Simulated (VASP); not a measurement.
# CdO (Pm-3m) in VASP: a series of runs, part 3 of 4

VASP 6.6.1. Earlier steps stand in the parts before.

## Step 5: Relaxation of cell and atoms, LDA, target pressure 18 GPa, at which the enthalpy is minimised

INCAR

```
ALGO = Normal
EDIFF = 1E-7
EDIFFG = -0.002
ENCUT = 520
IBRION = 2
ISIF = 3
ISMEAR = 0
LASPH = T
LCHARG = F
LREAL = F
LWAVE = F
NELM = 100
NSW = 80
PREC = Accurate
PSTRESS = 180.0
SIGMA = 0.1
```

KPOINTS

```
k-points
0
Gamma
  14 14 14
```

POSCAR

```
CdO                                     
1.0
    2.6967659944      0.0000000000      0.0000000000
   -0.0000000000      2.6967659944      0.0000000000
    0.0000000000     -0.0000000000      2.6967659944
  Cd              O             
     1     1
Direct
     0.0000000000000000    0.0000000000000000    0.0000000000000000
     0.5000000000000000    0.5000000000000000    0.5000000000000000
```

Potentials or basis: VASP PAW LDA potentials, release 64 (Cd, O).

Command:

```sh
$ cat potpaw_LDA.64/Cd/POTCAR potpaw_LDA.64/O/POTCAR > POTCAR
$ mpirun -np 1 vasp_std > vasp.out
```

OUTCAR:

```text
EDIFF = 1E-7
   EDIFFG = -0.002
   ENCUT = 520
   IBRION = 2
   ISIF = 3
   ISMEAR = 0
   LASPH = T
   LREAL = F
   NELM = 100
   NSW = 80
   PREC = Accurate
   PSTRESS = 180.0

 ion  position               nearest neighbor table
   1  0.000  0.000  0.000-   2 2.34   2 2.34   2 2.34   2 2.34   2 2.34   2 2.34   2 2.34   2 2.34

   2  0.500  0.500  0.500-   1 2.34   1 2.34   1 2.34   1 2.34   1 2.34   1 2.34   1 2.34   1 2.34

  LATTYP: Found a simple cubic cell.
 ALAT       =     2.6967659944

  Lattice vectors:

 A1 = (   2.6967659944,   0.0000000000,   0.0000000000)
 A2 = (   0.0000000000,   2.6967659944,   0.0000000000)
 A3 = (   0.0000000000,   0.0000000000,   2.6967659944)

Analysis of symmetry for initial positions (statically):
=====================================================================
 Subroutine PRICEL returns:
 Original cell was already a primitive cell.

 Routine SETGRP: Setting up the symmetry group for a
 simple cubic supercell.

 Subroutine GETGRP returns: Found 48 space group operations
 (whereof 48 operations were pure point group operations)
 out of a pool of 48 trial point group operations.

The static configuration has the point symmetry O_h .

Analysis of symmetry for dynamics (positions and initial velocities):
=====================================================================
 Subroutine PRICEL returns:
 Original cell was already a primitive cell.

 Routine SETGRP: Setting up the symmetry group for a
 simple cubic supercell.

 Subroutine GETGRP returns: Found 48 space group operations
 (whereof 48 operations were pure point group operations)
 out of a pool of 48 trial point group operations.

The dynamic configuration has the point symmetry O_h .

 Subroutine INISYM returns: Found 48 space group operations
 (whereof 48 operations are pure point group operations),
 and found     1 'primitive' translations

----------------------------------------------------------------------------------------

                                     Primitive cell

  volume of cell :      19.6124

  direct lattice vectors                    reciprocal lattice vectors
     2.696765994  0.000000000  0.000000000     0.370814525  0.000000000  0.000000000
     0.000000000  2.696765994  0.000000000     0.000000000  0.370814525  0.000000000
     0.000000000  0.000000000  2.696765994     0.000000000  0.000000000  0.370814525

  length of vectors
     2.696765994  2.696765994  2.696765994     0.370814525  0.370814525  0.370814525

  position of ions in fractional coordinates (direct lattice)
     0.000000000  0.000000000  0.000000000
     0.500000000  0.500000000  0.500000000

  ion indices of the primitive-cell ions
   primitive index   ion index
                 1           1
                 2           2

----------------------------------------------------------------------------------------

 KPOINTS: k-points

Automatic generation of k-mesh.
 Grid dimensions read from file:
 generate k-points for:   14   14   14

 Generating k-lattice:

  Cartesian coordinates                     Fractional coordinates (reciprocal lattice)
     0.026486752  0.000000000  0.000000000     0.071428571  0.000000000  0.000000000
     0.000000000  0.026486752  0.000000000     0.000000000  0.071428571  0.000000000
[... 54 lines left out ...]
   LSORBIT =      F    spin-orbit coupling
   LASPH  =      T    aspherical Exc in radial PAW
   ENCUT  =  520.0 eV  38.22 Ry    6.18 a.u.   5.01  5.01  5.01*2*pi/ulx,y,z
   NELM   =    100;   NELMIN=  2; NELMDL= -5     # of ELM steps
   EDIFF  = 0.1E-06   stopping-criterion for ELM
   LREAL  =      F    real-space projection
   EDIFFG = -.2E-02   stopping-criterion for IOM
   NSW    =     80    number of steps for IOM
   IBRION =      2    ionic relax: 0-MD 1-quasi-New 2-CG
   NFREE  =      1    steps in history (QN), initial steepest desc. (CG)
   ISIF   =      3    stress and relaxation
   ISYM   =      2    0-nonsym 1-usesym 2-fastsym
   POTIM  = 0.5000    time-step for ionic-motion
   TEBEG  =    0.0;   TEEND  =   0.0 temperature during run
   PSTRESS=  180.0 pullay stress
   NELECT =      18.0000    total number of electrons
   NUPDOWN=      -1.0000    fix difference up-down
   EMIN   =  10.00;   EMAX   =-10.00  energy-range for DOS
   EFERMI =   0.00;   METHOD = LEGACY
   ISMEAR =     0;   SIGMA  =   0.10  broadening in eV -4-tet -1-fermi 0-gaus
   EFERMI_NEDOS =   21; number of points for ismear=-14 and -15
   IALGO  =     38    algorithm
   IMIX   =      4    mixing-type and parameters
     AMIX     =   0.40;   BMIX     =  1.00
     AMIX_MAG =   1.60;   BMIX_MAG =  1.00
  volume/ion in A,a.u.               =       9.81        66.18
  Fermi-wavevector in a.u.,A,eV,Ry     =   1.590947  3.006454 34.437878  2.531113
  Thomas-Fermi vector in A             =   2.689563
   LORBIT       =      0    0 simple, 1 ext, 2 COOP (PROOUT), +10 PAW based schemes
   GGA     = CA    functional components
   LHFCALC =     F    Hartree Fock is set to
   AEXX    =    0.0000 exact exchange contribution
   IVDW    =     0    specifies the selected vdW correction
   LEPSILON=     F    determine dielectric tensor
   LRPA    =     F    only Hartree local field effects (RPA)
 conjugate gradient relaxation of ions
 non-spin polarized calculation
 Gauss-broadening in eV      SIGMA  =   0.10
  energy-cutoff  :      520.00
  volume of cell :       19.61
 maximum number of plane-waves:       552
   NGX = 11   NGY = 11   NGZ = 11

--------------------------------------- Ionic step        1  -------------------------------------------

 number of electron      17.9999984 magnetization

 Free energy of the ion-electron system (eV)
  ---------------------------------------------------
  ext. energy  EPLUGINS =         0.00000000
  ---------------------------------------------------
  free energy    TOTEN  =        -8.14463661 eV

  energy without entropy =       -8.14418118  energy(sigma->0) =       -8.14440890

------------------------ aborting loop because EDIFF is reached ----------------------------------------

  FORCE on cell =-STRESS in cart. coord.  units (eV):
  Direction    XX          YY          ZZ          XY          YZ          ZX
  --------------------------------------------------------------------------------------
  -------------------------------------------------------------------------------------
  Total        5.5083724      5.5083724      5.5083724      0.0000000     -0.0000000     -0.0000000
  in kB      449.9912684    449.9912684    449.9912684      0.0000000     -0.0000000     -0.0000000
  external PRESSURE =     269.9912684 kB  Pullay stress =     180.0000000 kB
[... 25 lines left out ...]
--------------------------------------- Ionic step        2  -------------------------------------------

 number of electron      17.9999969 magnetization

 E-fermi :   2.3326     XC(G=0): -12.6105

 val. band max:        2.3255812868   @ k =   0.0714   0.0714   0.0000
 cond. band min:       2.6778949775   @ k =   0.1429   0.0000   0.0000
 fundamental gap:      0.3523136907
 Fermi energy:         2.3326313973

 k-point     1 :       0.0000    0.0000    0.0000
  band No.  band energies     occupation
      1     -14.7404      2.00000
      2      -5.9258      2.00000
      3      -5.9258      2.00000
      4      -4.2760      2.00000
      5      -4.2760      2.00000
      6      -4.2760      2.00000
      7       0.7085      2.00000
      8       1.2054      2.00000
      9       1.2054      2.00000
     10       1.2054      2.00000
     11      16.4161      0.00000
     12      16.4161      0.00000
     13      18.1534      0.00000
[... 439 lines left out ...]
  energy  without entropy=       -8.4915592755  energy(sigma->0) =       -8.49186247

  enthalpy is  TOTEN    =        -6.0800843305 eV   P V=        2.4120813415

[... ionic steps 4 to 13 ...]

--------------------------------------- Ionic step       14  -------------------------------------------

 number of electron      18.0000004 magnetization

------------------------ aborting loop because EDIFF is reached ----------------------------------------
[... 71 lines left out ...]
--------------------------------------- Ionic step       16  -------------------------------------------

 number of electron      18.0000005 magnetization

 Free energy of the ion-electron system (eV)
  ---------------------------------------------------
  ext. energy  EPLUGINS =         0.00000000
  ---------------------------------------------------
  free energy    TOTEN  =        -8.48346230 eV

  energy without entropy =       -8.48285760  energy(sigma->0) =       -8.48315995

 E-fermi :   3.7845     XC(G=0): -13.4440

 val. band max:        3.7486282525   @ k =   0.5000   0.0000   0.0000
 cond. band min:       4.0482263313   @ k =   0.0714   0.0714   0.0000
 fundamental gap:      0.2995980788
 Fermi energy:         3.7844573299

 k-point     1 :       0.0000    0.0000    0.0000
  band No.  band energies     occupation
      1     -14.3933      2.00000
      2      -5.0658      2.00000
      3      -5.0658      2.00000
      4      -2.8441      2.00000
      5      -2.8441      2.00000
      6      -2.8441      2.00000
      7       2.2526      2.00000
      8       2.2526      2.00000
      9       2.2526      2.00000
     10       2.6979      2.00000
     11      18.7515      0.00000
     12      18.7515      0.00000
     13      21.4386      0.00000
[... 401 lines left out ...]
  energy  without entropy=       -8.4828576049  energy(sigma->0) =       -8.48315995

  enthalpy is  TOTEN    =        -6.0803149863 eV   P V=        2.4031473089

 reached required accuracy - stopping structural energy minimisation
```

CONTCAR:

```text
CdO
   1.00000000000000
     2.7759149562577936   -0.0000000000000000    0.0000000000000000
    -0.0000000000000000    2.7759149562577932    0.0000000000000000
    -0.0000000000000001   -0.0000000000000001    2.7759149562577936
  Cd              O
     1     1
Direct
     0.0000000000000000    1.0000000000000000    1.0000000000000000
     0.5000000000000000    0.5000000000000000    0.5000000000000000

  0.00000000E+00  0.00000000E+00  0.00000000E+00
  0.00000000E+00  0.00000000E+00  0.00000000E+00
```

It took 48 s on 1 thread of Intel Xeon 6975P-C (Granite Rapids), shared host; peak memory 0.15 GiB.

Results:

```yaml
Free_energy: -8.4835 eV
Relaxed_volume: 10.70 Å³/atom
Relaxed_cell: a = 2.776 Å, b = 2.776 Å, c = 2.776 Å, α = 90.00°, β = 90.00°, γ = 90.00°
Space_group_after_relaxing_to_0.05_Å: Pm-3m (No. 221)
Energy_change_on_relaxing_the_enthalpy_is_what_falls: -169.4 meV/atom
Ionic_steps: 16
Pressure_after_relaxing: 18.0 GPa
Band_gap_on_the_k_mesh: none (metal or under the smearing width)
```

The path:
```
step  energy change (eV)  largest force (eV/Å)  pressure (GPa)  volume (Å³)
   1              0.0000                0.0000           45.00        19.61
   2             -0.3872                0.0000           -9.82        24.69
   3             -0.3475                0.0000           17.01        21.47
   4             -0.3395                0.0000           17.95        21.40
   5             -0.3353                0.0000           18.40        21.36
   6             -0.3354                0.0000           18.38        21.36
   7             -0.3358                0.0000           18.33        21.36
   8             -0.3358                0.0000           18.34        21.36
   9             -0.3358                0.0000           18.34        21.36
  10             -0.3359                0.0000           18.34        21.36
  11             -0.3359                0.0000           18.34        21.36
  12             -0.3360                0.0000           18.32        21.37
  13             -0.3362                0.0000           18.30        21.37
  14             -0.3366                0.0000           18.25        21.37
  15             -0.3373                0.0000           18.18        21.38
  16             -0.3388                0.0000           18.01        21.39
```

Final structure:
```yaml
crystal:
  lattice:
    - [2.77591, 0.00000, 0.00000]
    - [0.00000, 2.77591, 0.00000]
    - [0.00000, 0.00000, 2.77591]
  atoms:
    - { symbol: Cd, position: [0.00000, 0.00000, 0.00000] }
    - { symbol: O, position: [0.50000, 0.50000, 0.50000] }
```

Levels at points of the mesh, in eV from the Fermi level:
```
           k point  band 5  band 6  band 7  band 8  band 9  band 10  band 11  band 12  band 13
(0.00, 0.00, 0.00)   -6.63   -6.63   -1.53   -1.53   -1.53    -1.09    14.97    14.97    17.65
(0.50, 0.00, 0.00)   -7.69   -6.55   -4.58   -0.04   -0.04     4.78     6.53    14.72    15.73
(0.50, 0.50, 0.00)   -7.05   -6.07   -4.85   -4.85   -0.65     3.77     9.72     9.72    15.74
(0.50, 0.50, 0.50)   -6.03   -6.03   -0.84   -0.84   -0.84     5.65     5.65     5.65    11.18
```

Caveat: the cell is relaxed towards a set pressure, so the enthalpy falls and the energy may rise.

(Continued in part 4 of 4.)
